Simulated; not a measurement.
## La₅ScO₉ (B-type sites, Cm): the band gap by level of theory

All numbers come from an electronic-structure code. Note: simulated data, non-magnetic, for a generated structure that need not be the stable one.

Structure: La₅ScO₉ on the sites of the B-type structure (relaxed group Cm), at its r2SCAN minimum. Sc is surrounded by 5 O at 1.98–2.21 Å; La is surrounded by 6 O at 2.27–2.66 Å; La is surrounded by 7 O at 2.38–2.78 Å; La is surrounded by 7 O at 2.41–2.53 Å; La is surrounded by 7 O at 2.30–2.66 Å; La is surrounded by 6 O at 2.34–2.52 Å; O is surrounded by 4 La at 2.27–2.53 Å; O is surrounded by 4 La at 2.41–2.52 Å (further sites aren't listed).

Space group Cm (No. 8). a = 13.624 Å, b = 3.830 Å, c = 9.636 Å, α = 90.00°, β = 94.78°, γ = 90.00°
```
atom  site  symmetry       x       y       z
  Sc    2a         m  0.0950  0.5000  0.5996
  La    2a         m  0.3277  0.0000  0.4350
  La    2a         m  0.0203  0.0000  0.8787
  La    2a         m  0.2321  0.5000  0.1061
  La    2a         m  0.2897  0.0000  0.7804
  La    2a         m  0.0278  0.0000  0.2542
   O    2a         m  0.1997  0.0000  0.2681
   O    2a         m  0.3472  0.5000  0.9149
   O    2a         m  0.3601  0.5000  0.2988
   O    2a         m  0.0163  0.5000  0.4172
   O    2a         m  0.4751  0.0000  0.7348
   O    2a         m  0.0456  0.5000  0.0882
   O    2a         m  0.1895  0.0000  0.9617
   O    2a         m  0.1174  0.0000  0.6723
   O    2a         m  0.2567  0.5000  0.5900
```

On this one geometry the levels give:
```tsv
level	k mesh	gap (eV)	kind	edges	least direct gap (eV)
PBE	8×8×4	3.63	indirect	M₂–D (0.80) → Y₂	3.71
PBE+SOC	8×8×4	3.61	indirect	(0.312, -0.323, -1/2) → Y₂	3.71
r2SCAN	8×8×4	4.07	indirect	(0.312, -0.323, -1/2) → Y₂	4.16
HSE06	4×4×2	5.10	indirect	(0.312, -0.323, -1/2) → Y₂	5.18
PBE0	4×4×2	5.85	indirect	(0.312, -0.323, -1/2) → Y₂	5.93
```
PBE: smearing of 0.02 eV; the others have fixed occupations.
Wave cutoffs: 420 eV, 500 eV (r2SCAN).
Points off the special ones are mesh points or PBE's searched band edges, reused at the other levels.

The HSE06 gap is indirect, 5.10 eV (k = (0.312, -0.323, -1/2) to Y₂), below the direct gap of 5.18 eV at Y₂. Spin-orbit coupling changes the PBE gap by -0.019 eV, to 3.61 eV.

r2SCAN covers 30 % of the step from PBE to HSE06. For gaps to 0.1 eV, spin-orbit coupling (up to 0.02 eV here) can be left out. All these functionals give a gap of the same kind, indirect.

r2SCAN (ground state on 6×6×2): ε∞: a tensor with principal values 4.11, 4.18, 4.21. Born charges, averaged over directions: Sc +3.44, La +3.93 to +4.17, O -2.74 to -2.48 e. The program notes that the ground state's band table doesn't vouch for all the bands that the response reads.

Only the levels marked +SOC include spin-orbit coupling.

Coordinates of k points refer to the reciprocal vectors of the primitive cell of the runs.

The meshes of the hybrids are coarse, so their gaps aren't converged to the digits shown.

Time and hardware: 8 timed runs behind this (inputs of 15 atoms) needed 17 s to 3.9 min of wall time each (median 1.9 min), on one NVIDIA H100 GPU, with 2 threads of AMD EPYC 7R13 (Zen 3). Among them: r2SCAN single point, 17 s; PBE band structure, 29 s; r2SCAN relaxation, 93 s; PBE0 single point, 2.2 min; HSE06 single point, 2.3 min; PBE relaxation, 3.9 min. Each time covers all that its run computed. The hosts were shared, so the times are rough. The program was a development build.
